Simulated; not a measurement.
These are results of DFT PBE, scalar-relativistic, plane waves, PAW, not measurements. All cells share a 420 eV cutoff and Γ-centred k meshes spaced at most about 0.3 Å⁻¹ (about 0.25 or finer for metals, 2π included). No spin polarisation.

These are static total energies at zero pressure.

Question: Which of these relaxed structures of ZrInTe₃ is the lowest in energy?
A. Space group R-3 (No. 148), trigonal, a = 7.480 Å, c = 21.275 Å. Around Zr lie 6 Te at 2.94–2.96 Å; In is surrounded by 1 In at 2.83 Å and 3 Te at 2.88 Å; Te is surrounded by 1 In at 2.88 Å and 2 Zr at 2.94–2.96 Å.
B. Space group P6_3/mmc (No. 194), hexagonal, a = 7.589 Å, c = 6.825 Å. Around Zr lie 6 Te at 2.90 Å and 2 Zr at 3.41 Å; In is surrounded by 12 Te at 3.80–3.98 Å; around Te lie 2 Zr at 2.90 Å, 2 Te at 3.53 Å and 4 In at 3.80–3.98 Å.
C. Space group P4/mbm (No. 127), tetragonal, a = 7.613 Å, c = 5.747 Å. Zr is surrounded by 6 Te at 2.87 Å; In is surrounded by 4 Te at 3.34 Å and 4 Te at 3.81 Å; Te on a site of symmetry 4/m has 2 Zr at 2.87 Å and 4 In at 3.81 Å; Te on a site of symmetry m2m has 2 Zr at 2.87 Å, 2 In at 3.34 Å and 1 Te at 3.42 Å.

Answer: A. The next of these, B, lies 105 meV/atom higher. Forms: A R-3; B hexagonal perovskite (2H) type, P6_3/mmc; C P4/mbm. Counting Te atoms around In and Zr (those within 1.25 times the shortest such distance or 1.15 times the sum of covalent radii, 1.27 where that leaves under three; a plus sign parts nearer from farther groups; the shortest distance is added where it exceeds 1.18 times the sum of covalent radii): A has Zr 6, In 3; B has Zr 6, In 12 from 3.8 Å; C has Zr 6, In 4+4 from 3.3 Å. All come from invented guesses. The lowest form computed isn't among them: it has space group R3m (No. 160), 34.3 Å³/atom and lies 12 meV/atom below the best shown.

For metals, differences of a few meV/atom aren't resolved. No dispersion correction is applied, so the spacing and binding between layers, chains or molecules are poorly described (R-3), and this can change margins and order among such cells. Spin–orbit coupling, which can matter for Te, is left out. Cells relaxed within their symmetry can be saddle points. Some types were kept out of the candidates beforehand, so the set may lack a known form.
